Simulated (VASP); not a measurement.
# MoS₂: STM pictures by Tersoff and Hamann

MoS₂, sheet, 3 atoms in the cell. PBE, Tersoff-Hamann STM maps; PAW potentials S, Mo_sv (PBE set).

## Input

INCAR.step1:
```
SYSTEM = MoS2
  ALGO = Normal
  EDIFF = 1E-8
  ENCUT = 750
  GGA = PE
  ISMEAR = 0
  KPAR = 4
  LASPH = .TRUE.
  LCHARG = .FALSE.
  LMAXMIX = 4
  LREAL = .FALSE.
  LWAVE = .TRUE.
  NBANDS = 26
  NELM = 120
  PREC = Accurate
  SIGMA = 0.02
```

INCAR.step2, as INCAR.step1 but for:
```
- KPAR = 4
- LWAVE = .TRUE.
+ EINT = -2.0609 -1.7599
+ ISTART = 1
+ LPARD = .TRUE.
+ LWAVE = .FALSE.
+ NBMOD = -2
```

INCAR.step3, as INCAR.step2 but for:
```
- EINT = -2.0609 -1.7599
+ EINT = -0.0796 0.2214
```

INCAR.step4 to INCAR.step5 change the same tag again: EINT = -2.3609 -1.7599, -0.0796 0.5214.

KPOINTS:
```
Automatic mesh
0
Gamma
  28 28 1
  0 0 0
```

POSCAR:
```
MoS2
1.0
    3.1599999999      0.0000000000      0.0000000000
    1.5800000000      2.7366402759      0.0000000000
    0.0000000000      0.0000000000     19.0811500000
S Mo
2 1
Direct
    0.0000000000      0.0000000000      0.4192619418
    0.0000000000      0.0000000000      0.5807380582
    0.6666666667      0.6666666667      0.5001611538
```

Commands (each step's output is kept before the next begins):
```
cat potpaw_PBE.64/S/POTCAR potpaw_PBE.64/Mo_sv/POTCAR > POTCAR
cp INCAR.step1 INCAR
mpirun -np 4 vasp_std > vasp.out
cp INCAR.step2 INCAR
mpirun -np 1 vasp_std > vasp.out
mv PARCHG PARCHG.filled_states
cp INCAR.step3 INCAR
mpirun -np 1 vasp_std > vasp.out
mv PARCHG PARCHG.empty_states
cp INCAR.step4 INCAR
mpirun -np 1 vasp_std > vasp.out
mv PARCHG PARCHG.filled_states_2
cp INCAR.step5 INCAR
mpirun -np 1 vasp_std > vasp.out
mv PARCHG PARCHG.empty_states_2
```

## Result

STM maps: mean density at the tip's height over the top atom, largest over smallest, height range of the constant-current surface, and where the map is brightest:

| Picture | Height (Å) | Mean (e/Å³) | Contrast | Corrugation (Å) | Brightest near |
|---|---|---|---|---|---|
| filled states, 0.3 eV under the valence top | 2 | 3.42e-04 | 3.63 | – | S at 0.0 Å |
| filled states, 0.3 eV under the valence top | 3 | 3.52e-05 | 1.50 | 0.17 | S at 0.0 Å |
| filled states, 0.3 eV under the valence top | 4 | 3.09e-06 | 1.16 | 0.07 | S at 0.1 Å |
| empty states, 0.3 eV over the conduction bottom | 2 | 9.59e-06 | 5.06 | 0.62 | S at 0.0 Å |
| empty states, 0.3 eV over the conduction bottom | 3 | 5.54e-07 | 3.48 | 0.39 | S at 0.0 Å |
| filled states, 0.6 eV under the valence top | 2 | 5.24e-04 | 4.91 | – | S at 0.0 Å |
| filled states, 0.6 eV under the valence top | 3 | 4.71e-05 | 1.72 | 0.22 | S at 0.0 Å |
| filled states, 0.6 eV under the valence top | 4 | 3.87e-06 | 1.24 | 0.09 | S at 0.1 Å |
| empty states, 0.6 eV over the conduction bottom | 2 | 1.27e-03 | 1.73 | 0.30 | S at 0.0 Å |
| empty states, 0.6 eV over the conduction bottom | 3 | 1.60e-04 | 1.18 | 0.07 | S at 0.0 Å |
| empty states, 0.6 eV over the conduction bottom | 4 | 1.73e-05 | 1.06 | 0.03 | S at 0.1 Å |

Constant-height map, filled states, 0.3 eV under the valence top, 2 Å over the top atom, scaled to its maximum; rows along a, columns along b:

| 0 | 1 | 2 | 3 | 4 | 5 | 6 | 7 | 8 | 9 | 10 | 11 |
|---|---|---|---|---|---|---|---|---|---|---|---|
| 1.00 | 0.94 | 0.82 | 0.64 | 0.48 | 0.40 | 0.36 | 0.40 | 0.48 | 0.64 | 0.82 | 0.94 |
| 0.94 | 0.83 | 0.71 | 0.55 | 0.43 | 0.38 | 0.38 | 0.45 | 0.55 | 0.71 | 0.86 | 0.94 |
| 0.82 | 0.71 | 0.60 | 0.47 | 0.40 | 0.37 | 0.40 | 0.47 | 0.57 | 0.71 | 0.82 | 0.85 |
| 0.64 | 0.55 | 0.47 | 0.40 | 0.36 | 0.36 | 0.40 | 0.47 | 0.55 | 0.64 | 0.69 | 0.69 |
| 0.48 | 0.43 | 0.40 | 0.36 | 0.36 | 0.36 | 0.40 | 0.44 | 0.48 | 0.52 | 0.54 | 0.52 |
| 0.40 | 0.38 | 0.37 | 0.36 | 0.36 | 0.37 | 0.38 | 0.40 | 0.42 | 0.43 | 0.43 | 0.42 |
| 0.36 | 0.38 | 0.40 | 0.40 | 0.40 | 0.38 | 0.36 | 0.35 | 0.34 | 0.34 | 0.34 | 0.35 |
| 0.40 | 0.45 | 0.47 | 0.47 | 0.44 | 0.40 | 0.35 | 0.31 | 0.29 | 0.29 | 0.32 | 0.35 |
| 0.48 | 0.55 | 0.57 | 0.55 | 0.48 | 0.42 | 0.34 | 0.29 | 0.28 | 0.29 | 0.34 | 0.40 |
| 0.64 | 0.71 | 0.71 | 0.64 | 0.52 | 0.43 | 0.34 | 0.29 | 0.29 | 0.34 | 0.43 | 0.52 |
| 0.82 | 0.86 | 0.82 | 0.69 | 0.54 | 0.43 | 0.34 | 0.32 | 0.34 | 0.43 | 0.57 | 0.69 |
| 0.94 | 0.94 | 0.85 | 0.69 | 0.52 | 0.42 | 0.35 | 0.35 | 0.40 | 0.52 | 0.69 | 0.83 |

Limits: the tip is a point and the surface isn't relaxed.

VASP 6.6.1 took 188 s on 4 cores (Intel Xeon 6975P-C (Granite Rapids)), a shared host.
